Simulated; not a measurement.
The calculation used an electronic-structure code, DFT PBE, scalar-relativistic, plane waves, PAW. All cells share a 420 eV cutoff and Γ-centred k meshes spaced about 0.3 Å⁻¹ or finer (0.25 for metals, 2π included). No spin polarisation.

These are static total energies at zero pressure.

Two relaxed structures of Sn2Ge:

A.

```
Sn Ge
1.0
     4.49798    0.00000    0.00000
    -2.24899    3.89536    0.00000
     0.00000    0.00000   11.05828
Sn Ge
4 2
Direct
  0.33333 0.66667 0.80890
  0.66667 0.33333 0.19110
  0.33333 0.66667 0.54893
  0.66667 0.33333 0.45107
  0.00000 0.00000 0.88670
  0.00000 0.00000 0.11330
```

B.

```
Sn Ge
1.0
    -2.24776    2.24776    9.58887
     2.24776   -2.24776    9.58887
     2.24776    2.24776   -9.58887
Sn Ge
4 2
Direct
  0.07951 0.57951 0.50000
  0.42049 0.92049 0.50000
  0.32951 0.32951 0.00000
  0.67049 0.67049 0.00000
  0.00000 0.00000 0.00000
  0.75000 0.25000 0.50000
```

Task: Which arrangement of the elements on these sites is preferred, and by what margin?

Result: They are level within the accuracy (4 meV/atom apart, with A the lower in these runs). The two share one framework of sites and differ in which element sits where. A has Sn and Ge ordered on diamond sites, space group P-3m1 (No. 164), 32.3 Å³/atom and no gap on its mesh; B has Sn and Ge ordered on diamond sites, space group I4_1/amd (No. 141), 32.3 Å³/atom and no gap. Counting Ge atoms around Sn (those within 1.25 times the shortest such distance or 1.15 times the sum of covalent radii; a plus sign parts nearer from farther groups; the shortest distance is added where it is long for a bond; a slash parts the counts of unlike sites), A has Sn 3/3+3 from 4.5 Å and B has Sn 2. Even the lower one lies +0.04 eV/atom against the reference forms of the elements (uncorrected), so neither is stable at this level. In A, Sn on its first site has 3 Ge at 2.74 Å and 1 Sn at 2.87 Å; around Sn on its second site lie 4 Sn at 2.81–2.87 Å; Ge has 1 Ge at 2.51 Å and 3 Sn at 2.74 Å. In B, Sn has 2 Ge at 2.72 Å and 2 Sn at 2.85 Å; around Ge lie 4 Sn at 2.72 Å. Both come from trial cells of a structure search.

For metals, differences of a few meV/atom aren't resolved. The zero gap of P-3m1, I4_1/amd may come from the functional, which often closes small gaps. With atoms moved at random, A came back. B had no clear such test and can be a saddle point.

Wall-clock times, where recorded: PBE cell relaxation (2 runs, 6 atoms), 3.6 to 5.4 min each on one thread; PBE phonon run, 14 min on 3 threads. They ran on Intel Xeon at 2.7 GHz. Launch command of the longest: `dft run input.yaml --threads 3 --pin off --max-ram 7680MiB --backend cpu --events-out ev --progress --plain --runs-dir out`. Each time covers all that its run computed. The hosts were shared, so the times are rough. The program was a development build.
